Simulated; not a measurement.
# Two states of NiPdF6

```yaml
crystal:
  lattice:
    - [4.91108, 0.27518, -0.08945]
    - [-2.21722, 4.09225, -0.08457]
    - [-2.45884, 1.13427, 4.63722]
  atoms:
    - { symbol: Ni, position: [0.50127, 0.50086, 0.50739] }
    - { symbol: F, position: [0.24468, 0.12457, 0.74443] }
    - { symbol: F, position: [0.89033, 0.36891, 0.77146] }
    - { symbol: F, position: [0.62863, 0.75738, 0.74892] }
    - { symbol: F, position: [0.73818, 0.86275, 0.25332] }
    - { symbol: F, position: [0.12480, 0.63579, 0.24901] }
    - { symbol: F, position: [0.37512, 0.24388, 0.25454] }
    - { symbol: Pd, position: [0.01253, 0.00928, 0.99393] }
```

Level: PBE, with U_eff = 2.12 eV on Ni d, U_eff = 2.09 eV on Pd d (all-electron-ortho-atomic projectors); 420 eV; 4×5×4 Γ-centred mesh; fermi-dirac occupations (width 0.0195 eV); the program, fixed geometry.

State A: Ni1 up (collinear spin). State B: no moments (no spin polarisation).

**Question.** Compare the two self-consistent states.

**Answer.** State A is lower by 139.8 meV an atom at zero smearing.

```tsv
state	free energy (meV/atom)	largest moment in a small sphere (μB)	net moment (μB/cell)	gap on mesh (eV)	pressure (GPa)	largest force (eV/Å)
A	0.0	1.56	2.00	1.20	12.5	3.39
B	139.5	0.00	0.00	metal	11.2	4.07
```

Origin: a cell with a point defect, so it need not be a known compound. Caveats: an odd or shifted mesh can miss the band edges, so this level's true gap may be smaller; atoms or cell far from equilibrium; gaps of Fe, Co and Ni magnets come out low on these datasets; the k mesh is coarse if the cell is a metal.

Timing: of two timed runs behind this (inputs of 8 atoms), the shorter took 11 s of wall time and the longer 24 s, on one thread (processor not recorded). The program was a development build.
